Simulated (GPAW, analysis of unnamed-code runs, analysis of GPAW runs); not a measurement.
# Ti on the Ga site in GaAs: charge-transition level against experiment (GPAW), part 2 of 4

Aim: the charge-transition level of the Ti on the Ga site in GaAs, to be set beside the measurement. Set-up: PBE, plane waves 500 eV, 32-site cell, measured lattice, k: the single point 1/4 1/4 1/4 then 2x2x2 shifted, dielectric constants 10.9 and 12.9 (handbook). The model is a cell of 32 host atoms with 1 Ga taken out and 1 Ti put in. The level is the Fermi energy at which two charge states have equal formation energy, after a correction for the images of the charge. The measured lattice removes the functional's error in the volume.

GPAW 26.7.0; PBE, plane waves 500 eV, 32-site cell, measured lattice, k: the single point 1/4 1/4 1/4 then 2x2x2 shifted, dielectric constants 10.9 and 12.9 (handbook).

So far: Starting point; Relaxation, charge +1.

### 2. Relaxation, charge +1 (continued)

Level of this step: GPAW plane-wave PAW DFT, PBE; relaxation of all atoms of a defect supercell (GPAW).

Relaxation path:

```
step  energy less that of the first step (eV)
   0                                   0.0000
   1                                  -0.1963
   2                                  -0.4239
   3                                  -0.4292
   4                                  -0.4405
   5                                  -0.4438
   6                                  -0.4463
   7                                  -0.4483
   8                                  -0.4503
   9                                  -0.4514
  10                                  -0.4522
  11                                  -0.4532
  12                                  -0.4543
  13                                  -0.4551
  14                                  -0.4555
  15                                  -0.4557
  16                                  -0.4558
  17                                  -0.4559
```

The atoms that moved most (Å):

```
atom      dx      dy      dz  length
 Ga1  -0.033  -0.056   0.026   0.070
Ga10  -0.043   0.019  -0.044   0.065
 Ga6   0.044   0.004  -0.044   0.062
Ga12   0.058  -0.019   0.008   0.062
Ga11  -0.009   0.009  -0.057   0.058
As32   0.022   0.054   0.007   0.058
As23   0.024   0.002   0.053   0.058
Ga15  -0.029   0.002   0.047   0.056
```

The relaxed structure:

```xyz
32
Lattice="-5.6537 5.6537 -5.6537 5.6537 5.6537 5.6537 5.6537 -5.6537 -5.6537" Properties=species:S:1:pos:R:3 pbc="T T T"
Ga   -0.0122   -0.0109    0.0237
Ga    5.6407   -2.8416   -2.8076
Ga    5.6631   -0.0152   -0.0105
Ga    5.6685    2.8428    2.8468
Ga    2.8288   -2.8271   -5.6585
Ga    2.8387   -0.0162   -2.8377
Ti    2.8286    2.8256    0.0047
Ga    2.8449    5.6645    2.8477
Ga    0.0153    0.0108   -5.6331
Ga   -0.0089    2.8441   -2.8345
Ga   -0.0093    5.6670   -0.0072
Ga    5.6646    2.8108   -2.8349
Ga   -2.8238    2.8228   -5.6448
Ga   -2.8434    5.6389   -2.8103
Ga    2.8268    2.8253   -5.6470
Ga    2.8127    5.6708   -2.8368
As    4.2343   -4.2311   -4.2416
As    4.2320   -1.4212   -1.4044
As    4.2423    1.4127    1.4212
As    4.2382    4.2352    4.2558
As    1.4208   -1.4222   -4.2437
As    1.4134    1.4111   -1.4094
As    1.4158    4.2395    1.4213
As    7.0713    1.4136   -1.4061
As   -1.4126    1.4170   -4.2355
As   -1.4156    4.2396   -1.4063
As    4.2356    1.4150   -4.2399
As    4.2399    4.2430   -1.4107
As   -4.2369    4.2316   -4.2392
As    1.4180    1.4171   -7.0564
As    1.4189    4.2389   -4.2420
As    1.4197    7.0731   -1.4032
```

Neighbours of Ti7 at the end:

```
atom  distance (Å)
As19         2.450
As23         2.450
As22         2.450
As28         2.450
 Ga3         4.013
Ga12         4.013
Ga10         4.014
 Ga1         4.015
Ga14         4.016
 Ga9         4.016
Ga11         4.016
 Ga8         4.018
 Ga4         4.018
 Ga2         4.018
 Ga6         4.019
Ga16         4.021
```

From the first step to the last the energy fell by 0.456 eV, and the largest move was 0.07 Å (Ga1). Judged within 0.08 Å, the space group went from P1 to I-43m.

### 3. Single point, charge +1

The relaxed structure is kept, and the final numbers are taken at the final level and k-points.

This step: GPAW plane-wave PAW DFT, PBE; single point of a defect supercell.

File run.py:

```python
import numpy as np
from ase.io import read, write
from ase.parallel import parprint, world
from gpaw import GPAW, PW

atoms = read('POSCAR')
calc = GPAW(mode=PW(500),
            xc='PBE',
            kpts={'size': (2, 2, 2), 'gamma': False},
            charge=1,
            occupations={'name': 'fermi-dirac', 'width': 0.01},
            nbands=76,
            convergence={'density': 1e-05, 'bands': 73},
            maxiter=150,
            symmetry={'point_group': False},
            txt='gpaw.txt')
atoms.calc = calc
energy = atoms.get_potential_energy()
forces = atoms.get_forces()
parprint(f'Energy: {energy:.6f} eV, largest force {np.linalg.norm(forces, axis=1).max():.4f} eV/A')
calc.write('gs.gpw')
write('final.xyz', atoms)
for s in range(calc.get_number_of_spins()):
    parprint('Levels (eV), spin', s, calc.get_eigenvalues(kpt=0, spin=s)[-16:].round(3))
field = calc.get_electrostatic_potential()
if world.rank == 0:
    np.save('potential.npy', field)
field = calc.get_pseudo_density()
if world.rank == 0:
    np.save('density.npy', field)
```

File POSCAR:

```
Ga Ti Ga As
 1.0000000000000000
    -5.6536999999999988    5.6536999999999997   -5.6536999999999997
     5.6536999999999997    5.6536999999999997    5.6536999999999997
     5.6536999999999997   -5.6536999999999988   -5.6536999999999988
 Ga  Ti  Ga  As 
   6   1   9  16
Direct
 -0.0030649972584325 -0.0020454817199356 -0.0031769239612997
 -0.0030017015405841  0.2475500459875831  0.7471525593858888
 -0.0004170207121000  0.4994900304225551  0.5017602799936325
[... 2 atom lines left out ...]
  0.2495252781364416  0.2496145524170010  0.5020074323009710
  0.2494786007393389  0.5000466349470258  0.2497378946530592
[... 1 atom line left out ...]
  0.4991320047048836  0.0023009259423030  0.4995315014945964
  0.5021996904681891  0.2507350655323062  0.2498920529918462
  0.5018164609017106  0.5003593876576401 -0.0001850637635529
  0.4992860295028037  0.7495446928560054  0.7516745361444718
[... 6 atom lines left out ...]
 -0.0007526734704706  0.5001156437377293  0.2494937501105472
[... 2 atom lines left out ...]
  0.2494411403151919  0.2497924996020305  0.2496382280630384
  0.2492409245273010  0.5001427348462070 -0.0004864380847938
[... 4 atom lines left out ...]
  0.5000066540495608  0.7502103056405538  0.4997298521322322
[... 3 atom lines left out ...]
  0.7496285432548596  0.7510844721156055  0.2496537975131330
```

Started as:

```bash
OMP_NUM_THREADS=1 mpirun -n 4 gpaw python run.py > stdout
```

The program printed:

```text
__  _  _
 | _ |_)|_||  |
 |__||  | ||/\| - 26.7.0

Input parameters:
  mode=PW(ecut=500.0),
  charge=1,
  convergence={'density': 1e-05, 'bands': 73},
  kpts=MonkhorstPack(size=(2, 2, 2), gamma=False),
  maxiter=150,
  nbands=76,
  occupations=Occupations(name='fermi-dirac', width=0.01),
  symmetry=Symmetry(point_group=False),
  xc=XC(name='PBE')

Diagonalizing LCAO Hamiltonian
Converting LCAO to pw mode

                                 As
                               Ga

                                    Ga
                          As
                       Ga
                            ATi As
                   As            As
                Ga  Ga        Ga  Ga
                        As             As
                      Ga            Ga
            As            As  As
                           Ga
               GaAs          GaAGa
                       As
                    Ga
                        As  As
                          Ga

Atoms  # Å, Bohr magnetons
|    | symbol |         x |         y |         z |    initial magnetic moments |
|----|--------|-----------|-----------|-----------|-----------------------------|
|  0 |     Ga | -0.012197 | -0.010932 |  0.023725 | ( 0.0000,  0.0000,  0.0000) |
|  1 |     Ga |  5.640721 | -2.841573 | -2.807632 | ( 0.0000,  0.0000,  0.0000) |
|  2 |     Ga |  5.663127 | -0.015193 | -0.010478 | ( 0.0000,  0.0000,  0.0000) |
|  3 |     Ga |  5.668504 |  2.842782 |  2.846823 | ( 0.0000,  0.0000,  0.0000) |
|  4 |     Ga |  2.828823 | -2.827051 | -5.658490 | ( 0.0000,  0.0000,  0.0000) |
|  5 |     Ga |  2.838704 | -0.016213 | -2.837695 | ( 0.0000,  0.0000,  0.0000) |
|  6 |     Ti |  2.828580 |  2.825648 |  0.004693 | ( 0.0000,  0.0000,  0.0000) |
|  7 |     Ga |  2.844867 |  5.664461 |  2.847712 | ( 0.0000,  0.0000,  0.0000) |
|  8 |     Ga |  0.015267 |  0.010750 | -5.633135 | ( 0.0000,  0.0000,  0.0000) |
|  9 |     Ga | -0.008891 |  2.844053 | -2.834520 | ( 0.0000,  0.0000,  0.0000) |
| 10 |     Ga | -0.009284 |  5.667048 | -0.007192 | ( 0.0000,  0.0000,  0.0000) |
| 11 |     Ga |  5.664630 |  2.810772 | -2.834855 | ( 0.0000,  0.0000,  0.0000) |
| 12 |     Ga | -2.823825 |  2.822771 | -5.644803 | ( 0.0000,  0.0000,  0.0000) |
| 13 |     Ga | -2.843396 |  5.638916 | -2.810301 | ( 0.0000,  0.0000,  0.0000) |
| 14 |     Ga |  2.826821 |  2.825302 | -5.647020 | ( 0.0000,  0.0000,  0.0000) |
| 15 |     Ga |  2.812723 |  5.670830 | -2.836834 | ( 0.0000,  0.0000,  0.0000) |
| 16 |     As |  4.234252 | -4.231150 | -4.241576 | ( 0.0000,  0.0000,  0.0000) |
| 17 |     As |  4.232018 | -1.421233 | -1.404416 | ( 0.0000,  0.0000,  0.0000) |
| 18 |     As |  4.242322 |  1.412686 |  1.421196 | ( 0.0000,  0.0000,  0.0000) |
| 19 |     As |  4.238189 |  4.235153 |  4.255835 | ( 0.0000,  0.0000,  0.0000) |
| 20 |     As |  1.420778 | -1.422171 | -4.243732 | ( 0.0000,  0.0000,  0.0000) |
| 21 |     As |  1.413366 |  1.411138 | -1.409393 | ( 0.0000,  0.0000,  0.0000) |
| 22 |     As |  1.415773 |  4.239541 |  1.421274 | ( 0.0000,  0.0000,  0.0000) |
| 23 |     As |  7.071299 |  1.413574 | -1.406066 | ( 0.0000,  0.0000,  0.0000) |
| 24 |     As | -1.412578 |  1.416982 | -4.235541 | ( 0.0000,  0.0000,  0.0000) |
| 25 |     As | -1.415567 |  4.239615 | -1.406303 | ( 0.0000,  0.0000,  0.0000) |
| 26 |     As |  4.235599 |  1.415003 | -4.239907 | ( 0.0000,  0.0000,  0.0000) |
| 27 |     As |  4.239899 |  4.243029 | -1.410746 | ( 0.0000,  0.0000,  0.0000) |
| 28 |     As | -4.236936 |  4.231595 | -4.239246 | ( 0.0000,  0.0000,  0.0000) |
| 29 |     As |  1.418023 |  1.417123 | -7.056390 | ( 0.0000,  0.0000,  0.0000) |
| 30 |     As |  1.418905 |  4.238933 | -4.241952 | ( 0.0000,  0.0000,  0.0000) |
| 31 |     As |  1.419699 |  7.073113 | -1.403236 | ( 0.0000,  0.0000,  0.0000) |

Unit cell  # Å
| periodic |         x |         y |         z |  lengths |     angles |
|----------|-----------|-----------|-----------|----------|------------|
|      yes | -5.653700 |  5.653700 | -5.653700 | 9.792496 | 109.471221 |
|      yes |  5.653700 |  5.653700 |  5.653700 | 9.792496 | 109.471221 |
|      yes |  5.653700 | -5.653700 | -5.653700 | 9.792496 | 109.471221 |

Number of symmetries: 1
Symmetry operations  # r_c * U_cc + t_c -> r_c
|   | kind |            matrix            |
|---|------|------------------------------|
| 0 |  E   |  1, 0, 0,  0, 1, 0,  0, 0, 1 |

BZ-sampling:
  Number of BZ points: 8
  Number of IBZ points: 4

  Monkhorst-Pack size: [2, 2, 2]
  Monkhorst-Pack shift: [0, 0, 0]

K-points  # in reciprocal-cell coordinates
|   |                                coordinates |     weight |
|---|--------------------------------------------|------------|
| 0 | (  0.25000000,  -0.25000000,  -0.25000000) | 0.25000000 |
| 1 | (  0.25000000,  -0.25000000,   0.25000000) | 0.25000000 |
| 2 | (  0.25000000,   0.25000000,  -0.25000000) | 0.25000000 |
| 3 | (  0.25000000,   0.25000000,   0.25000000) | 0.25000000 |

Plane wave coefficients: 18408
Cutoff: 500.0 eV

Spin-components: 1 (collinear spins)
Bands:           76
Projectors:      161
Spin-degeneracy: 2
Datatype:        complex128

Density:
  Valence electrons: 137.0
  Components: 1
  Grid points: [54 54 54]
  Charge: 1.0  # |e|

Potential:
  Grid points: [54 54 54]

species:
  Ga:
    name:    Gallium
    Z:       31.0
    valence: 3
    core:    28
    charge:  0.0  # [|e|]
    compensation charges:
      type: gauss
      rc: 0.37  # [Å]
      lmax: 2
    cutoffs:
      filter: 2.06  # [Å]
      core: 4.17  # [Å]
    projectors
    | kind |    occ | energy [eV] | rcut [Å] |
    |------|--------|-------------|----------|
    |   4s |  2.000 |      -8.945 |    1.164 |
    |   4p |  1.000 |      -2.580 |    1.164 |
    |    s |        |      18.266 |    1.164 |
    |    p |        |      24.631 |    1.164 |
    |    d |        |       0.000 |    1.164 |

    Using partial waves for Ga as LCAO basis

  Ti:
    name:    Titanium
    Z:       22.0
    valence: 12
    core:    10
    charge:  0.0  # [|e|]
    compensation charges:
      type: gauss
      rc: 0.38  # [Å]
      lmax: 2
    cutoffs:
      filter: 2.23  # [Å]
      core: 1.02  # [Å]
    projectors
    | kind |    occ | energy [eV] | rcut [Å] |
    |------|--------|-------------|----------|
    |   3s |  2.000 |     -62.623 |    1.270 |
    |   4s |  2.000 |      -4.466 |    1.270 |
    |   3p |  6.000 |     -38.862 |    1.058 |
    |   4p |  0.000 |      -1.466 |    1.058 |
    |   3d |  2.000 |      -4.258 |    1.058 |
    |    d |        |      22.953 |    1.058 |

    Using partial waves for Ti as LCAO basis

  As:
    name:    Arsenic
    Z:       33.0
    valence: 5
    core:    28
    charge:  0.0  # [|e|]
    compensation charges:
      type: gauss
      rc: 0.33  # [Å]
      lmax: 2
    cutoffs:
      filter: 1.87  # [Å]
      core: 2.96  # [Å]
    projectors
    | kind |    occ | energy [eV] | rcut [Å] |
    |------|--------|-------------|----------|
    |   4s |  2.000 |     -14.487 |    1.058 |
    |   4p |  3.000 |      -5.196 |    1.058 |
    |    s |        |      12.725 |    1.058 |
    |    p |        |      22.016 |    1.058 |
    |    d |        |       0.000 |    1.058 |

    Using partial waves for As as LCAO basis

Reference energy: -1800541.664818  # eV

eigensolver:
  PPCG
  Converge bands: 73
  niter=2

density mixing:
  MSR1-Mixer
  Pratt-step length: 0.05
  Maximum mixing coefficient: 0.75
  Old densities: 10
  SVD Regularization: 0.005
  Good broyden scale: 1.0
  Trust region scale: 1.0
  Backstep threshold: 4.0
  History deletion threshold: 6.0
  Fourier metric: weight=20.0, sigma=0.015

occupation numbers:
  Fermi-Dirac:
    width: 0.0100  # eV

poisson solver:
  ecut: 4000.0  # eV
  uniform background charge: 1.0  # electrons

xc functional:
  name: PBE with 2 nearest neighbor stencil

convergence criteria:
- Maximum integral of absolute [dens]ity change: 1e-05 electrons / valence electron
- Maximum [total energy] change in last 3 cyles: 0.0005 eV / valence electron
- Maximum integral of absolute [eigenst]ate change: 4e-08 eV^2 / valence electron
maximum number of iterations: 150

SCF iterations
|iter     | |      energy | eigst |  dens |
|---------|-|-------------|-------|-------|
|iter:   1| | -141.869272 | -0.19 |       |
|iter:   2| | -141.537973 | -1.43 | -0.91 |
|iter:   3| | -142.844367 | -0.20 | -0.94 |
|iter:   4| | -148.360567 | +0.67 | -1.33 |
|iter:   5| | -140.555609 | -0.00 | -1.11 |
|iter:   6| | -140.148917 | -1.62 | -1.67 |
|iter:   7| | -140.148953 | -2.14 | -2.00 |
|iter:   8| | -140.099895c| -1.74 | -2.14 |
|iter:   9| | -140.096605c| -2.90 | -2.62 |
|iter:  10| | -140.094177c| -3.75 | -2.79 |
|iter:  11| | -140.093932c| -4.21 | -3.26 |
|iter:  12| | -140.093881c| -4.70 | -3.59 |
|iter:  13| | -140.093858c| -5.02 | -3.83 |
|iter:  14| | -140.093855c| -5.42 | -4.21 |
|iter:  15| | -140.093855c| -5.75 | -4.71 |
|iter:  16| | -140.093856c| -6.11 | -5.21c|
|iter:  17| | -140.093856c| -6.41 | -5.51c|
|iter:  18| | -140.093856c| -6.71 | -5.88c|
|iter:  19| | -140.093856c| -6.95 | -6.21c|
|iter:  20| | -140.093856c| -7.21 | -6.71c|
|iter:  21| | -140.093856c| -7.41c| -7.03c|

Converged in 21 steps
Energy contributions relative to reference atoms: (reference = -1800541.664818)

Energy contributions:
  Kinetic:         393.710286
  Coulomb:        -361.694767
  Zero:              0.256605
  External:          0.000000
  Xc:             -172.365980
  Entropy:          -0.000000
  Spinorbit:         0.000000
  ----------------------------
  Free energy:    -140.093856
  Extrapolated:   -140.093856

dipole moment: (3.024143, 2.745035, -189.908876)  # |e|*Ang

Fermi level: 4.590
Eigenvalues  # (at kpt = [0.250, -0.250, -0.250])
| band index |      eig [eV] | occ [0-2] |
|------------|---------------|-----------|
|          0 |       -52.555 |     2.000 |
|        ... |               |           |
|         60 |         3.604 |     2.000 |
|         61 |         3.604 |     2.000 |
|         62 |         3.732 |     2.000 |
|         63 |         3.775 |     2.000 |
|         64 |         3.776 |     2.000 |
|         65 |         3.812 |     2.000 |
|         66 |         4.212 |     2.000 |
|         67 |         4.213 |     2.000 |
|         68 |         5.424 |     0.000 |
|         69 |         5.599 |     0.000 |
|         70 |         5.929 |     0.000 |
|         71 |         6.230 |     0.000 |
|         72 |         6.232 |     0.000 |
|         73 |         6.707 |     0.000 |
|         74 |         7.196 |     0.000 |
|         75 |         7.262 |     0.000 |

Gap: 1.123 eV
Transition (v -> c):
  (s=0, k=3, n=67, [0.25, 0.25, 0.25]) -> (s=0, k=0, n=68, [0.25, -0.25, -0.25])
Direct/indirect transitions are different
Direct gap: 1.129 eV
Transition at: (s=0, k=3, n=67, [0.25, 0.25, 0.25])

Forces  # eV/Ang
|        x |        y |        z |
|----------|----------|----------|
| -0.01126 | -0.01862 |  0.01628 |  # Ga   0
| -0.01168 | -0.01956 |  0.01461 |  # Ga   1
|  0.01577 | -0.00648 | -0.02909 |  # Ga   2
|  0.00919 |  0.02311 |  0.01076 |  # Ga   3
| -0.00638 | -0.00282 |  0.01489 |  # Ga   4
|  0.02897 | -0.01063 | -0.00275 |  # Ga   5
|  0.00116 |  0.00119 | -0.00393 |  # Ti   6
|  0.02902 |  0.01127 |  0.00659 |  # Ga   7
|  0.00230 |  0.01995 |  0.01590 |  # Ga   8
| -0.01436 |  0.02252 | -0.01102 |  # Ga   9
[...]
|  0.04696 |  0.04286 | -0.04220 |  # As  27
| -0.01423 |  0.06240 |  0.02047 |  # As  28
| -0.02358 | -0.02545 | -0.05923 |  # As  29
| -0.01923 |  0.01006 |  0.05872 |  # As  30
| -0.02767 | -0.05923 | -0.01555 |  # As  31

# Writing to gs.gpw (mode='')
```

(Part 2 of 4 ends here.)

[Logs are printed without paths, hosts, clocks, repeated set-up lines and the standing remarks that a program may print on its own settings, such as how far it seeks lower states.]

[Hosts, paths, dates, database ids (printed as entryN), source tags and the programs' standing remarks are cut or masked in the printed files.]

[For some hosts the program warned that the k-mesh of the response run may be too coarse for force constants and the static dielectric constant; such warnings are not shown here.]
